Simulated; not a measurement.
MgBr2 built on the CdI2 prototype, relaxed with r2SCAN+rVV10, was run in a PAW code under altered settings. All numbers are computed, without spin polarisation but where a row says otherwise.

```
Mg Br
1.0
     3.82742    0.00000    0.00000
    -1.91371    3.31464    0.00000
     0.00000    0.00000    6.26934
Mg Br
1 2
Direct
  0.00000 0.00000 0.00000
  0.33333 0.66667 0.23923
  0.66667 0.33333 0.76077
```

The base run's other keys:
```yaml
kpoints:
  mp_grid: { grid: [6, 6, 2] }
hamiltonian:
  xc: hse06
scf:
  occupations: { method: fixed }
  n_extra_bands: 4
```

It takes 14 iterations with 1545 plane waves at 420 eV and 14 k points, and leaves a mean stress of +0.74 GPa. The gap over this mesh is 5.586 eV.

Outcomes, with energy and stress as changes against the base:
```tsv
setting	outcome	ΔF (meV/atom)	Δ mean stress (GPa)	gap on the mesh (eV)	iterations
hamiltonian.xc: hf	converged	–	+2.6	12.552	20
PBE hybrid, exx coeff 1.0, unscreened	converged	–	-2.7	12.457	21
hamiltonian.xc: pbe0	converged	–	0.0	6.296	13
PBE hybrid, exx coeff 0.1, omega 0.5 1/Å	converged	–	+0.7	4.623	13
scf.mixing.beta: 1.9	refused	–	–	–	–
basis.ecutwfc: 600	converged	-2.1	0.0	5.586	13
```
A dash marks a value that wasn't obtained or can't be compared. Stress is positive in compression. The base's mesh is coarse for a hybrid, so its own values aren't converged.

- hamiltonian.xc: hf. The mean stress moves by +2.6 GPa and the gap on the mesh by +6.966 eV (to 12.552). It's another functional on the same cell, so totals aren't comparable.
- PBE hybrid, exx coeff 1.0, unscreened. That is 100 % exact exchange, at all ranges, against HSE06's 25 % screened at 0.208 1/Å. The mean stress moves by -2.7 GPa and the gap on the mesh by +6.871 eV (to 12.457). Totals of different functionals aren't comparable.
- hamiltonian.xc: pbe0. The mean stress moves by 0.0 GPa and the gap on the mesh by +0.709 eV (to 6.296). It's another functional on the same cell, so totals aren't comparable.
- PBE hybrid, exx coeff 0.1, omega 0.5 1/Å. That is 10 % exact exchange, screened with ω = 0.5 1/Å, against HSE06's 25 % screened at 0.208 1/Å. The mean stress moves by +0.7 GPa and the gap on the mesh by -0.963 eV (to 4.623). Totals of different functionals aren't comparable.
- scf.mixing.beta: 1.9. The program doesn't start. Error: invalid value for `scf.mixing.beta`: must be finite and in (0, 1]; got 1.9

Spin-orbit coupling is left out.

The program warns that its thresholds are loose for a hybrid's stress.

The meshes of the hybrids are coarse, so their gaps aren't converged to the digits shown.

Run times: 6 of the runs behind this (inputs of 3 atoms) took 15 to 29 s of wall time each (median 19 s), on 4 threads (processor not recorded). For example: HSE06 single point, 16 s. Launch command: `dft run input.yaml --threads 4 --pin off --max-ram 3686MiB --backend cpu --events-out ev --progress --plain --runs-dir out`. The program was a development build.
